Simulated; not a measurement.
**AgCl: LDA, GGA and meta-GGA on one cell**

Aim: hold the geometry of AgCl and change the functional (LDA, PBEsol, PBE), with LAPW and PAW, to see how pressure and electronic structure move. Some runs scale the volume too.

Method: DFT, scalar-relativistic, functionals as named in each step.

### Step 1. The structure to begin with

It takes space group Fm-3m (No. 225, cubic). The conventional cell has a = 5.545 Å, b = 5.545 Å, c = 5.545 Å, α = 90.00°, β = 90.00°, γ = 90.00°. Around Ag (site symmetry m-3m) lie 6 Cl at 2.77 Å. Cl (site symmetry m-3m) is surrounded by 6 Ag at 2.77 Å.

Coordinates:

```cif
data_structure
_symmetry_space_group_name_H-M 'Fm-3m'
_symmetry_Int_Tables_number 225
_cell_length_a 5.5453
_cell_length_b 5.5453
_cell_length_c 5.5453
_cell_angle_alpha 90.000
_cell_angle_beta 90.000
_cell_angle_gamma 90.000
_cell_volume 170.52
loop_
_atom_site_label
_atom_site_type_symbol
_atom_site_symmetry_multiplicity
_atom_site_Wyckoff_symbol
_atom_site_fract_x
_atom_site_fract_y
_atom_site_fract_z
_atom_site_occupancy
Ag1 Ag 4 a 0.00000 0.00000 0.00000 1
Cl1 Cl 4 b 0.50000 0.00000 0.00000 1
```

The file gives the conventional cell by its symmetry; the runs use the cell typed in the input.

Atoms are numbered in the order of the input: Ag1, Cl2.

### Step 2. LDA, LAPW

The input, input.yaml:

```yaml
crystal:
  lattice:
    - [0.0, 2.7726629968, 2.7726629968]
    - [2.7726629968, 0.0, 2.7726629968]
    - [2.7726629968, 2.7726629968, 0.0]
  atoms:
    - { symbol: Ag, position: [0.0, 0.0, 0.0] }
    - { symbol: Cl, position: [0.5, 0.5, 0.5] }
kpoints:
  mp_grid: { grid: [9, 9, 9] }
  band_path:
    path:
      - [0.0, 0.0, 0.0]
      - [0.5, 0.0, 0.5]
      - [0.625, 0.25, 0.625]
      - [0.375, 0.375, 0.75]
      - [0.0, 0.0, 0.0]
      - [0.5, 0.5, 0.5]
      - [0.5, 0.25, 0.75]
      - [0.5, 0.0, 0.5]
    npoints: 5
scf:
  occupations: { method: fermi_dirac, width: 0.01 }
hamiltonian:
  xc: lda
  pseudopotentials: { kind: all_electron, lapw: { basis_error: 0.0005 } }
output:
  forces: true
  stress: true
  eigenvalues: true
```

On the command line:

```
$ dft run input.yaml --threads 1 --pin off --max-ram 2048MiB --backend cpu --events-out ev --progress --plain --runs-dir out
```

### Step 3. LDA, PAW

Changes to input.yaml since step 2:

```diff
@@ -25,3 +25,3 @@
   xc: lda
-  pseudopotentials: { kind: all_electron, lapw: { basis_error: 0.0005 } }
+  pseudopotentials: { kind: paw }
 output:
@@ -30 +30,2 @@
   eigenvalues: true
+  efg: { contact_densities: true }
```

### Step 4. LDA, LAPW, volume × 0.96

The input, input.yaml:

```yaml
crystal:
  lattice:
    - [0.0, 2.7351899843, 2.7351899843]
    - [2.7351899843, 0.0, 2.7351899843]
    - [2.7351899843, 2.7351899843, 0.0]
  atoms:
    - { symbol: Ag, position: [0.0, 0.0, 0.0] }
    - { symbol: Cl, position: [0.5, 0.5, 0.5] }
kpoints:
  mp_grid: { grid: [9, 9, 9] }
scf:
  occupations: { method: fermi_dirac, width: 0.01 }
hamiltonian:
  xc: lda
  pseudopotentials: { kind: all_electron, lapw: { basis_error: 0.0005 } }
output:
  forces: true
  stress: true
  eigenvalues: true
```

### Step 5. LDA, PAW, volume × 0.96

Changes to input.yaml since step 4:

```diff
@@ -14,3 +14,3 @@
   xc: lda
-  pseudopotentials: { kind: all_electron, lapw: { basis_error: 0.0005 } }
+  pseudopotentials: { kind: paw }
 output:
@@ -19 +19,2 @@
   eigenvalues: true
+  efg: { contact_densities: true }
```

### Step 6. PBEsol, LAPW

The input, input.yaml:

```yaml
crystal:
  lattice:
    - [0.0, 2.7726629968, 2.7726629968]
    - [2.7726629968, 0.0, 2.7726629968]
    - [2.7726629968, 2.7726629968, 0.0]
  atoms:
    - { symbol: Ag, position: [0.0, 0.0, 0.0] }
    - { symbol: Cl, position: [0.5, 0.5, 0.5] }
kpoints:
  mp_grid: { grid: [9, 9, 9] }
  band_path:
    path:
      - [0.0, 0.0, 0.0]
      - [0.5, 0.0, 0.5]
      - [0.625, 0.25, 0.625]
      - [0.375, 0.375, 0.75]
      - [0.0, 0.0, 0.0]
      - [0.5, 0.5, 0.5]
      - [0.5, 0.25, 0.75]
      - [0.5, 0.0, 0.5]
    npoints: 5
scf:
  occupations: { method: fermi_dirac, width: 0.01 }
hamiltonian:
  xc: pbesol
  pseudopotentials: { kind: all_electron, lapw: { basis_error: 0.0005 } }
output:
  forces: true
  stress: true
  eigenvalues: true
```

### Step 7. PBEsol, PAW

Changes to input.yaml since step 6:

```diff
@@ -25,3 +25,3 @@
   xc: pbesol
-  pseudopotentials: { kind: all_electron, lapw: { basis_error: 0.0005 } }
+  pseudopotentials: { kind: paw }
 output:
@@ -30 +30,2 @@
   eigenvalues: true
+  efg: { contact_densities: true }
```

### Step 8. PBEsol, LAPW, volume × 0.96

The input, input.yaml:

```yaml
crystal:
  lattice:
    - [0.0, 2.7351899843, 2.7351899843]
    - [2.7351899843, 0.0, 2.7351899843]
    - [2.7351899843, 2.7351899843, 0.0]
  atoms:
    - { symbol: Ag, position: [0.0, 0.0, 0.0] }
    - { symbol: Cl, position: [0.5, 0.5, 0.5] }
kpoints:
  mp_grid: { grid: [9, 9, 9] }
scf:
  occupations: { method: fermi_dirac, width: 0.01 }
hamiltonian:
  xc: pbesol
  pseudopotentials: { kind: all_electron, lapw: { basis_error: 0.0005 } }
output:
  forces: true
  stress: true
  eigenvalues: true
```

### Step 9. PBEsol, PAW, volume × 0.96

Changes to input.yaml since step 8:

```diff
@@ -14,3 +14,3 @@
   xc: pbesol
-  pseudopotentials: { kind: all_electron, lapw: { basis_error: 0.0005 } }
+  pseudopotentials: { kind: paw }
 output:
@@ -19 +19,2 @@
   eigenvalues: true
+  efg: { contact_densities: true }
```

### Step 10. PBE, LAPW

The input, input.yaml:

```yaml
crystal:
  lattice:
    - [0.0, 2.7726629968, 2.7726629968]
    - [2.7726629968, 0.0, 2.7726629968]
    - [2.7726629968, 2.7726629968, 0.0]
  atoms:
    - { symbol: Ag, position: [0.0, 0.0, 0.0] }
    - { symbol: Cl, position: [0.5, 0.5, 0.5] }
kpoints:
  mp_grid: { grid: [9, 9, 9] }
  band_path:
    path:
      - [0.0, 0.0, 0.0]
      - [0.5, 0.0, 0.5]
      - [0.625, 0.25, 0.625]
      - [0.375, 0.375, 0.75]
      - [0.0, 0.0, 0.0]
      - [0.5, 0.5, 0.5]
      - [0.5, 0.25, 0.75]
      - [0.5, 0.0, 0.5]
    npoints: 5
scf:
  occupations: { method: fermi_dirac, width: 0.01 }
hamiltonian:
  xc: pbe
  pseudopotentials: { kind: all_electron, lapw: { basis_error: 0.0005 } }
output:
  forces: true
  stress: true
  eigenvalues: true
```

### Step 11. PBE, PAW

Changes to input.yaml since step 10:

```diff
@@ -25,3 +25,3 @@
   xc: pbe
-  pseudopotentials: { kind: all_electron, lapw: { basis_error: 0.0005 } }
+  pseudopotentials: { kind: paw }
 output:
@@ -30 +30,2 @@
   eigenvalues: true
+  efg: { contact_densities: true }
```

(Steps that only read results are left out.)

**Question.** What will these runs give? Wanted: pressure, LDA; pressure, PBEsol; pressure, PBE; pressure, LDA, LAPW, volume × 0.96; pressure, PBEsol, LAPW, volume × 0.96; gap, LDA; gap, PBEsol; gap, PBE.

**Answer**, as computed:

```
                             quantity      value
                 pressure, LDA (LAPW)  -5.55 GPa
              pressure, PBEsol (LAPW)  -2.62 GPa
                 pressure, PBE (LAPW)   1.64 GPa
   pressure, LDA, LAPW, volume × 0.96  -3.77 GPa
pressure, PBEsol, LAPW, volume × 0.96  -0.68 GPa
                             gap, LDA    0.62 eV
                          gap, PBEsol    0.73 eV
                             gap, PBE    0.91 eV
```

What this shows: LAPW pressures run LDA (-5.5 GPa) < PBEsol (-2.6 GPa) < PBE (1.6 GPa); a lower pressure means a smaller equilibrium volume. Gaps: LDA 0.62, PBEsol 0.73, PBE 0.91 eV. These are Kohn-Sham gaps; semilocal ones mostly lie below the measured gap. For LDA: Against the measured gap of AgCl, 3.249 eV (indirect; a printed reference work, data compilation), the calculated 0.62 eV is off by -81.1 %. So large a miss can be the level of theory's own, or it may mean another phase, state or a wrong row. Semilocal functionals fall short of gaps. The calculation has no temperature and no excitons, and leaves out spin-orbit coupling. The other levels miss it by -77 % (PBEsol), -72 % (PBE). A straight line through the two PBEsol volumes puts zero pressure near 20.16 Å³/atom. Over the pairs set side by side here (LDA, LDA, PBEsol, PBEsol, PBE), PAW stays within 0.01 GPa of LAPW.

**Sources of the measured values.**

A printed reference work, data compilation reports, for a bulk crystal of AgCl: band gap 3.249 eV (indirect).

Time and hardware: 10 timed runs behind this (inputs of 2 atoms) took 3.1 to 12 s of wall time each (median 6.1 s), on one thread of Intel Xeon Platinum 8259CL (Skylake/Cascade Lake). The hosts were shared, and the program was a development build.
